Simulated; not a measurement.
## Equation of state of lanthanum, diamond

Level of theory: DFT, PBE, plane waves (420 eV) with PAW, scalar-relativistic.

The cell is scaled uniformly from the relaxed one, with fractional coordinates and shape fixed. Energies are extrapolated to zero smearing, pressures are those at the given smearing. Magnetic state: non-magnetic.

| V (Å³/atom) | E − E₀ (meV/atom) | P (GPa) |
| --- | --- | --- |
| 32.767 | 98.0 | 8.17 |
| 34.257 | 39.2 | 4.71 |
| 35.746 | 8.7 | 2.05 |
| 37.236 | 0.0 | 0.02 |
| 38.725 | 7.8 | -1.51 |
| 40.215 | 28.0 | -2.65 |
| 41.704 | 57.5 | -3.45 |

**Question.** Fit a third-order Birch-Murnaghan equation.

**Answer.** V₀ = 37.21 Å³/atom, B₀ = 44 GPa, B₀′ = 5.9.

Run times: 7 timed runs behind this (PBE equation of state; inputs of 2 atoms) took 4.5 to 7.8 s of wall time each (median 5.6 s), on 2 threads of Arm Neoverse V1. The hosts were shared, and the program was a development build.
